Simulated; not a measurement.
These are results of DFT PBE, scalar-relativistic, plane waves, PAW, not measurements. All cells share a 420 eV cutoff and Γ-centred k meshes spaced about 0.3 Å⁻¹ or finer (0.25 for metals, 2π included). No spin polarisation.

All energies are static (0 K, no zero-point motion).

Compare these two cells of SnPbO₂, each relaxed at this level.

A.

```
Sn Pb O
1.0
     3.95269    0.00000    0.00000
     0.00000    3.95269    0.00000
     0.00000    0.00000   10.78142
Sn Pb O
2 2 4
Direct
  0.50000 0.00000 0.12820
  0.00000 0.50000 0.87180
  0.00000 0.50000 0.34725
  0.50000 0.00000 0.65275
  0.00000 0.00000 0.23265
  0.50000 0.50000 0.23265
  0.00000 0.00000 0.76735
  0.50000 0.50000 0.76735
```

B.

```
Sn Pb O
1.0
     5.58939    0.00000    0.00000
     0.00000    5.58718    0.00000
     0.00000    0.00000    5.39800
Sn Pb O
2 2 4
Cartesian
  4.1920 0.0000 4.2965
  1.3973 0.0000 1.1015
  4.1920 2.7936 1.2552
  1.3973 2.7936 4.1428
  2.7947 1.3476 0.0000
  0.0000 1.3476 0.0000
  0.0000 4.2396 0.0000
  2.7947 4.2396 0.0000
```

Question: Which arrangement of the elements on these sites is preferred, and by what margin?

Answer: B is lower, by 23 meV/atom. The two share one framework of sites and differ in which element sits where. A has space group P4/nmm (No. 129), 21.1 Å³/atom and a gap of 1.12 eV on its mesh; B has space group Pmma (No. 51), 21.1 Å³/atom and a gap of 0.98 eV. Counting O atoms around Pb and Sn (those within 1.25 times the shortest such distance or 1.15 times the sum of covalent radii, 1.27 where that leaves under three), A and B both have Sn 4, Pb 4. Both come from trial cells of a structure search.

No dispersion correction is applied, so the spacing and binding between layers, chains or molecules are poorly described (P4/nmm, Pmma), and this can change margins and order among such cells. These runs have no spin–orbit coupling, which can matter for Pb. Kohn–Sham gaps at this level usually fall short of measured ones. The missing spin–orbit coupling can work the other way here. With atoms moved at random, B came back. A had no clear such test and can be a saddle point.

Wall times, where recorded: PBE cell relaxation (2 runs, 8 atoms), 3.8 to 5.2 min each on one thread; PBE phonon run, 11 min on 3 threads. They ran on Arm Neoverse V2. Launch command of the longest: `dft run input.yaml --threads 3 --pin off --max-ram 7680MiB --backend cpu --events-out ev --progress --plain --runs-dir out`. This isn't a like-for-like benchmark. The hosts were shared, so the times are rough. The program was a development build.
